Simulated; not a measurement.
**Ordered cells of Ag(Cl,Br) on the rocksalt lattice**

Small ordered supercells, each relaxed with r2SCAN; x is the share of Br. They stand for particular orderings, not for the random alloy. All cells are non-magnetic, without nuclear motion, and some may be hypothetical.

- Ag₂BrCl (R-3m, 4 atoms): the symmetry is R-3m (No. 166, trigonal); conventional cell a = 4.015 Å, c = 19.552 Å, 22.75 Å³ an atom. Cl is surrounded by 6 Ag at 2.79 Å; Br is surrounded by 6 Ag at 2.87 Å; Ag is surrounded by 3 Cl at 2.79 Å and 3 Br at 2.87 Å.
- Ag₂BrCl (P4/mmm, 4 atoms): the symmetry is P4/mmm (No. 123, tetragonal); conventional cell a = 4.017 Å, c = 5.653 Å, 22.81 Å³ an atom. Cl has 6 Ag at 2.83–2.84 Å; Ag has 2 Cl at 2.83 Å and 4 Br at 2.84 Å; Br has 6 Ag at 2.83–2.84 Å; Ag has 2 Br at 2.83 Å and 4 Cl at 2.84 Å.

d is direct, i indirect.
```csv
cell,x,volume (Å³/atom),"gap, PBE (eV)","gap, r2SCAN (eV)","gap, PBE+SOC (eV)"
AgCl (rocksalt),0,21.33,0.91 i (L → Γ),1.48 i (L → Γ),0.87 i (L → Γ)
"Ag2BrCl (R-3m, 4 atoms)",0.500,22.75,0.74 d (Γ),1.32 d (Γ),0.68 d (Γ)
"Ag2BrCl (P4/mmm, 4 atoms)",0.500,22.81,0.59 i (R → Γ),1.18 i (R → Γ),0.56 i (R → Γ)
AgBr (rocksalt),1,24.21,0.68 i (L → Γ),1.29 i (L → Γ),0.59 i (L → Γ)
```

Against the straight line between the end members the volume departs by -0.1 % (Ag₂BrCl (R-3m, 4 atoms)), +0.2 % (Ag₂BrCl (P4/mmm, 4 atoms)).

The bowing b in E(x) = (1 − x)E₀ + xE₁ − bx(1 − x), cell by cell, from the least r2SCAN gaps whatever their kind:
```json
{"cell": "Ag2BrCl (R-3m, 4 atoms)", "x": "0.500", "straight line (eV)": "1.38", "gap (eV)": "1.32", "b (eV)": "0.24"}
{"cell": "Ag2BrCl (P4/mmm, 4 atoms)", "x": "0.500", "straight line (eV)": "1.38", "gap (eV)": "1.18", "b (eV)": "0.83"}
```

Only the levels marked +SOC include spin-orbit coupling.

Timing: 20 timed runs behind this (inputs of 2 to 4 atoms) took 1.4 s to 1.9 min of wall time each (median 7.2 s), on 2 threads of AMD EPYC 7R43 (Zen 3) or Arm Neoverse V1 (where recorded). Of these: PBE band structure (4 runs), 1.4 to 25 s each; r2SCAN single point (4 runs), 2.3 to 43 s each; PBE relaxation (4 runs), 4.2 s to 1.9 min each; r2SCAN relaxation (4 runs), 6.8 to 83 s each. This isn't a like-for-like benchmark. Some hosts were shared, so the times are rough. The program was a development build.
